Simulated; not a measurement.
## Relaxing aluminium (beta-Sn type)

Theory: DFT, PBE, plane waves (420 eV) with PAW, scalar-relativistic.

k-point mesh 13×13×9, Fermi-Dirac smearing 0.1 eV, no spin polarisation. Cell and atoms relax.

Starting structure:

```yaml
crystal:
  lattice:
    - [-2.517940941, 2.517940941, 1.3747957538]
    - [2.517940941, -2.517940941, 1.3747957538]
    - [2.517940941, 2.517940941, -1.3747957538]
  atoms:
    - { symbol: Al, position: [0.0, 0.0, 0.0] }
    - { symbol: Al, position: [0.75, 0.25, 0.5] }
hamiltonian:
  xc: pbe
  pseudopotentials:
    kind: paw
    paw:
      Al: "pseudopotentials/Al.paw"
basis:
  ecutwfc: 420
  fft_grid_basis: typed
kpoints:
  mp_grid: { grid: [13, 13, 9], shift: [0, 0, 0] }
magnetization:
  spin_polarized: false
scf:
  occupations: { method: fermi_dirac, width: 0.1 }
relax:
  max_steps: 60
  f_tol: 0.01
  cell: {}
```

Q: The pressure at the start is 7.5 GPa. By how much does the volume change?

A: From 17.43 to 17.69 Å³ per atom, 1.5 %. The final cell has a = 2.803 Å, b = 8.759 Å, c = 2.882 Å, β = 90.61°.

The cell has left the beta-Sn structure type; it ends in C2/c.

Q: How much energy does the relaxation gain?

A: 247.0 meV per atom.

Path of the relaxation (the plane waves are chosen anew near the end, which can shift the energy a little):

```
step  E − E(final) (meV/atom)  V (Å³/atom)  P (GPa)  max force (eV/Å)
   0                   247.02       17.432     7.51             0.004
   1                   199.49       19.051     0.38             0.024
   2                   194.55       19.190    -0.17             0.045
   3                   169.66       19.242    -0.78             0.052
   4                   137.72       19.018    -0.68             0.029
   5                   110.64       18.610     0.15             0.117
   6                    76.96       18.267     0.44             0.017
   7                    48.51       17.976     0.49             0.029
   8                    27.58       17.612     0.94             0.175
   9                    17.24       17.674     0.08             0.017
  10                    13.53       17.506     0.38             0.039
  11                    12.99       17.592     0.02             0.002
  12                    11.30       17.594    -0.04             0.016
  13                    11.26       17.586     0.00             0.001
  14                     0.46       17.586     0.45             0.001
  15                     0.07       17.697    -0.04             0.009
  16                     0.05       17.689    -0.01             0.000
  17                     0.00       17.689    -0.01             0.000
```

The k-point mesh keeps fewer symmetry operations than the starting structure has, so the cell can leave it.

Timing: the PBE relaxation behind this (2 atoms in its input) took 2.3 min of wall time on one thread of Intel Xeon Platinum 8259CL (Skylake/Cascade Lake). Launch command: `dft run input.yaml --threads 1 --pin off --max-ram 3584MiB --backend cpu --events-out ev --progress --plain --runs-dir out`. The host was shared, so the time is rough. The program was a development build.
